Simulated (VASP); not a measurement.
Runs of VASP 6.6.1 on Si49H20. The cell holds a slab with vacuum, 69 atoms: a = 10.862 Å, b = 10.862 Å, c = 23.428 Å, α = 90.00°, β = 90.00°, γ = 90.00°. The cell was built by a generator and needn't be a form met in nature.

```tsv
task	level	potentials or basis	cell	dipole correction	gap on the mesh (eV)	largest force (eV/Å)
single point	RPBE+D3(BJ)	VASP PAW PBE potentials, release 64 (Si, H)	as given	-	0.53	0.47
relaxation of the atoms	PBE+D3(BJ)	VASP PAW PBE potentials, release 64 (Si, H)	atoms relaxed	-	0.50	-
single point	optB86b-vdW	VASP PAW PBE potentials, release 64 (Si, H)	as given	-	0.51	(b)
single point	RPBE	VASP PAW PBE potentials, release 64 (Si, H)	as given	-	0.53	0.44
single point	PBEsol	VASP PAW PBE potentials, release 64 (Si, H)	as given	-	0.46	0.35
single point	LDA	VASP PAW LDA potentials, release 64 (Si, H)	as given	-	(c)	0.39
single point	rev-vdW-DF2	VASP PAW PBE potentials, release 64 (Si, H)	as given	-	0.50	0.39
single point	PBE+D3(BJ)	VASP PAW PBE potentials, release 64 (Si, H)	as given	yes	0.50	(a)
```

Alike in all rows: no spin polarisation; k mesh 1 × 1 × 1; cutoff (eV) 400; smearing gaussian 0.05 eV.

Question: Fill in the values left out.

Answer: (a) 0.36; (b) 0.38; (c) 0.45.

Caveats: the PAW data sets were made with another functional, which shifts forces and pressure a little (some runs).

A k mesh can miss the band edges.

Run times: 8 timed runs behind this (inputs of 69 atoms) took 98 s to 19 min of wall time each (median 1.9 min), on one NVIDIA H100 GPU, with one MPI rank of AMD EPYC 7R13 (Zen 3). For example: LDA single point, 98 s; PBE+D3(BJ) single point, 1.7 min; RPBE+D3(BJ) single point, 2.1 min; PBE+D3(BJ) relaxation, 19 min. This isn't a like-for-like benchmark. The hosts and some GPUs were shared, so the times are rough.
